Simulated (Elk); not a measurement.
# Ag: how far the settings move the result

How much does the result for Ag hang on the settings? Changed: swidth 0.004, xctype 5. Methods of the runs shown: Elk.

Method: DFT, at the levels named in each step, in Elk 11.2.3 with local patches.

## 1. Starting point

Symmetry: Pmmm, No. 47, orthorhombic system. Conventional cell: a = 2.933 Å, b = 4.148 Å, c = 15.933 Å, α = 90.00°, β = 90.00°, γ = 90.00°. Ag (site symmetry mm2) is surrounded by 7 Ag at 2.83 to 2.93 Å. Around Ag (site symmetry mmm) lie 10 Ag at 2.91 to 2.93 Å.

As a file:

```xyz
3
Lattice="2.9334 0.0000 0.0000 0.0000 4.1484 0.0000 0.0000 0.0000 15.9334" Properties=species:S:1:pos:R:3 pbc="T T T"
Ag    0.0000    0.0000    6.5520
Ag    1.4667    2.0742    7.9667
Ag    0.0000    0.0000    9.3814
```

Elk's input and logs are in atomic units (hartree, bohr).

Atoms are numbered in the order of the input: Ag1, Ag2, Ag3.

## 2. The reference run

Input file elk.in:

```
tasks
  0
  41
  31
  115

xctype
  20

rgkmax
  7.0

gmaxvr
  12.0

lmaxapw
  8

lmaxo
  6

lmaxi
  3

nrmtscf
  1.5

nempty
  6

epspot
  1e-06

epsengy
  1e-05

maxscl
  120

lradstp
  4

swidth
  0.00294

tshift
  .false.

sppath
  './'

avec
  5.54330542578 0.00000000000 0.00000000000
  0.00000000000 7.83941771363 0.00000000000
  0.00000000000 0.00000000000 30.10976223411

atoms
  1
  'Ag.in'
  3
  0.000000000000 -0.000000000000 0.411210848153   0.000 0.000 0.000
  0.500000000000 0.500000000000 0.499999998972   0.000 0.000 0.000
  0.000000000000 -0.000000000000 0.588789152876   0.000 0.000 0.000

ngridk
  12 9 1

plot1d
  2 120
  0.1300000000 0.2900000000 0.0000000000
  0.1300000000 0.2900000000 1.0000000000
```

Elk's species files are used as shipped, but for the radius rmt:

```
Ag.in: 0.291730E-06    2.5600    45.2731    600    : rminsp, rmt, rmaxsp, nrmt
```

On the command line:

```sh
> OMP_NUM_THREADS=2 elk
```

## 3. With swidth 0.004, xctype 5

elk.in, as its differences from that of step 2:

```diff
@@ -2,8 +2,5 @@
   0
-  41
-  31
-  115
 
 xctype
-  20
+  5
 
@@ -43,3 +40,3 @@
 swidth
-  0.00294
+  0.004
 
@@ -66,6 +63 @@
   12 9 1
-
-plot1d
-  2 120
-  0.1300000000 0.2900000000 0.0000000000
-  0.1300000000 0.2900000000 1.0000000000
```

Species files: radii unchanged.

(Steps that only read results are left out.)

**Question.** What will these runs give? Wanted: functional; largest change of a sphere charge; gap.

**Answer**, as computed:

```
                         quantity                        value
                       functional  PBE → LDA (von Barth-Hedin)
largest change of a sphere charge                      0.001 e
                              gap                  none → none
```

What this shows: With another functional the totals aren't on one scale. Sphere charges move by at most 0.001 e. More than one setting changed, so the shift can have more than one cause.

Of two timed runs behind this (inputs of 3 atoms), the shorter took 17 s of wall time and the longer 19 s, on 2 threads of Intel Xeon 6975P-C (Granite Rapids). The hosts were shared with other jobs.
